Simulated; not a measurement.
## Is this Al₅GaAs₆ stable against decomposition?

Theory: DFT PBE, scalar-relativistic, plane waves, PAW. All cells share a 420 eV cutoff and Γ-centred k meshes spaced at most about 0.3 Å⁻¹ (2π included). No spin polarisation.

Formation energies are uncorrected and refer to the elements' standard structures at the same level.

All energies are static (0 K, no zero-point motion). The reference form of As is held partly by dispersion forces, which this level lacks.

The competitors are the elements and 6 reference phases of this chemical system (from databases or known types: Al3Ga, AlAs, AlGa3, AlGaAs2, Ga3As, GaAs), relaxed at the same level; other known phases may be missing.

The candidate was reached from: Al and Ga ordered on zinc blende sites.

Space group P-4m2 (No. 115). a = 4.054 Å, b = 4.054 Å, c = 17.182 Å, α = 90.00°, β = 90.00°, γ = 90.00°
| atom | site | symmetry | x | y | z |
| --- | --- | --- | --- | --- | --- |
| Al | 2e | 2mm. | 0.0000 | 0.0000 | 0.6669 |
| Al | 2f | 2mm. | 0.5000 | 0.5000 | 0.8335 |
| Al | 1a | -4m2 | 0.0000 | 0.0000 | 0.0000 |
| Ga | 1c | -4m2 | 0.5000 | 0.5000 | 0.5000 |
| As | 2g | 2mm. | 0.5000 | 0.0000 | 0.9167 |
| As | 2g | 2mm. | 0.5000 | 0.0000 | 0.2498 |
| As | 2g | 2mm. | 0.0000 | 0.5000 | 0.4160 |

Q: Is it stable, and against what?

A: Too close to call. Its formation energy is -0.464 eV/atom. The lowest competing mixture at this composition is this:

```tsv
phase	space group	source	share of atoms	ΔE_f (eV/atom)
AlAs	F-43m (No. 216)	COD	0.8333	-0.487
GaAs	F-43m (No. 216)	COD	0.1667	-0.352
```

The mixture lies at -0.464 eV/atom, and the candidate lies level with it within the noise. The candidate matches no cell in the subsets of the Crystallography Open Database and the Materials Project at hand.
